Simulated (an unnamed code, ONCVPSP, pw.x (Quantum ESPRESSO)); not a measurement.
From atom to crystal: ONCV potential for tungsten (W)

ONCVPSP 4.0.1.1 (patched build) input, shortened (lines: element, Z, core and valence counts, functional; n l f; lmax; l rc ep ncon nbas qcut; lloc lpopt rc5 dvloc0; l nproj debl; icmod fcfact rcfact), LDA (Perdew-Wang 92), scalar-relativistic:

```
  W 74.00   10    4  -001012      upf
    1    0    2.00
    2    0    2.00
    2    1    6.00
    3    0    2.00
    3    1    6.00
    3    2   10.00
    4    0    2.00
    4    1    6.00
    4    2   10.00
    4    3   14.00
    5    0    2.00
    5    1    6.00
    5    2    4.00
    6    0    2.00
    2
    0    1.40    0.00    3    6    7.60
    1    1.80    0.00    3    6    8.50
    2    2.10    0.00    3    8    8.40
    4    3    1.15    0.00
    0    2    1.20
    1    2    3.90
    2    2    1.90
    1    0.30    0.00
```

Atomic tests: cutoffs needed: 24 Ha and 27 Ha (the cutoffs (Ha) at which the residual kinetic energy of the hardest occupied pseudo-wave falls to 1 and 0.1 mHa per electron); ghost test: no bound ghost flagged; GHOST(+) flagged for s at 231.5 eV; largest excitation error: -29 meV (all-electron minus pseudo) for 5s2 5p6 5d3 6s0, out of 4 test configurations.

Crystal test: fcc W in pw.x 7.5, no spin, 14³ k-points, Fermi–Dirac smearing 0.01 Ry, cutoffs 65/260 Ry. The reference is all-electron LAPW (unnamed code) with the same functional, mesh and smearing; V0 and B0 come from Birch–Murnaghan fits to the pressures at five volumes. Errors are pseudo minus all-electron; Δ is the rms difference of the E(V) curves that follow from these fits, minima aligned, over ±6 % about the mean V0. Mesh and smearing are coarse, so the numbers serve the comparison and aren't converged zero-temperature values; the lattice is a test structure that the element need not adopt.

All-electron: a0 = 3.975 Å (V0 = 15.70 Å³/atom), B0 = 309.7 GPa.

**Question.** How far does the potential miss the all-electron equation of state?

**Answer.** mean pressure error (GPa): -3.92; a0 (Å): 3.958; a0 error (%): -0.42; B0 error (%): +0.3; Δ (meV/atom): 13.5.

```tsv
V (Å³/atom)	P all-electron (GPa)	P pseudo (GPa)
14.903	17.87	13.19
15.295	8.51	4.26
15.687	0.24	-3.63
16.079	-7.07	-10.61
16.471	-13.52	-16.76
```

**Question.** At the middle volume, how do free energy and pressure move when the wave cutoff is lowered (ecutrho kept at four times it)?

**Answer.**

```tsv
cutoff (Ry)	shift of F (meV/atom)	shift of P (GPa)
29	+3916.0	-109.11
39	+747.9	-37.62
52	+34.8	-3.47
```

Input at the middle volume:

```
&control
  calculation='scf', prefix='x', pseudo_dir='./', outdir='./tmp', tstress=.true., disk_io='none'
/
&system
  ibrav=0, nat=1, ntyp=1, ecutwfc=65, ecutrho=260, nbnd=15,
  occupations='smearing', smearing='fd', degauss=0.01
/
&electrons
  conv_thr=1e-09, mixing_beta=0.4, electron_maxstep=70
/
ATOMIC_SPECIES
W 1.0 W.UPF
CELL_PARAMETERS angstrom
  0.00000000 1.98687235 1.98687235
  1.98687235 0.00000000 1.98687235
  1.98687235 1.98687235 0.00000000
ATOMIC_POSITIONS crystal
W 0.0000 0.0000 0.0000
K_POINTS automatic
14 14 14 0 0 0
```

```bash
pw.x < W.scf.in > W.scf.out
```

Lines of the output:

```
Message from routine setup:
     using ibrav=0 with symmetry is DISCOURAGED, use correct ibrav instead
     lattice parameter (alat)  =       5.3099  a.u.
     unit-cell volume          =     105.8611 (a.u.)^3
     number of electrons       =        14.00
     number of Kohn-Sham states=           15
     kinetic-energy cutoff     =      65.0000  Ry
     charge density cutoff     =     260.0000  Ry
     scf convergence threshold =      1.0E-09
     Exchange-correlation= SLA  PW   NOGX NOGC
     number of k points=   104  Fermi-Dirac smearing, width (Ry)=  0.0100
     iteration #  1     ecut=    65.00 Ry     beta= 0.40
     total energy              =    -156.16576891 Ry
     estimated scf accuracy    <       0.03293243 Ry
     iteration #  2     ecut=    65.00 Ry     beta= 0.40
     total energy              =    -156.16605820 Ry
     estimated scf accuracy    <       0.00467793 Ry
     iteration #  3     ecut=    65.00 Ry     beta= 0.40
     total energy              =    -156.16661405 Ry
     estimated scf accuracy    <       0.00024195 Ry
     iteration #  4     ecut=    65.00 Ry     beta= 0.40
     total energy              =    -156.16663106 Ry
     estimated scf accuracy    <       0.00000239 Ry
     iteration #  5     ecut=    65.00 Ry     beta= 0.40
     total energy              =    -156.16663211 Ry
     estimated scf accuracy    <       0.00000019 Ry
     iteration #  6     ecut=    65.00 Ry     beta= 0.40
     total energy              =    -156.16663213 Ry
     estimated scf accuracy    <          1.2E-09 Ry
     iteration #  7     ecut=    65.00 Ry     beta= 0.40
     the Fermi energy is    21.9358 ev
!    total energy              =    -156.16663213 Ry
     estimated scf accuracy    <          1.6E-10 Ry
     smearing contrib. (-TS)   =      -0.00507033 Ry
     The total energy is F=E-TS. E is the sum of the following terms:
     one-electron contribution =     -14.84437855 Ry
     hartree contribution      =      16.02272819 Ry
     xc contribution           =     -37.67040000 Ry
     ewald contribution        =    -119.66951145 Ry
     convergence has been achieved in   7 iterations
          total   stress  (Ry/bohr**3)                   (kbar)     P=      -36.33
     Message from routine punch:
     Nothing written, as per user request (disk_io='none')
```

The run at the middle volume (104 k-points, 7 iterations) took about 32 s on one core of a shared host (Neoverse-N1, 64 threads, 124 GiB, load 59).
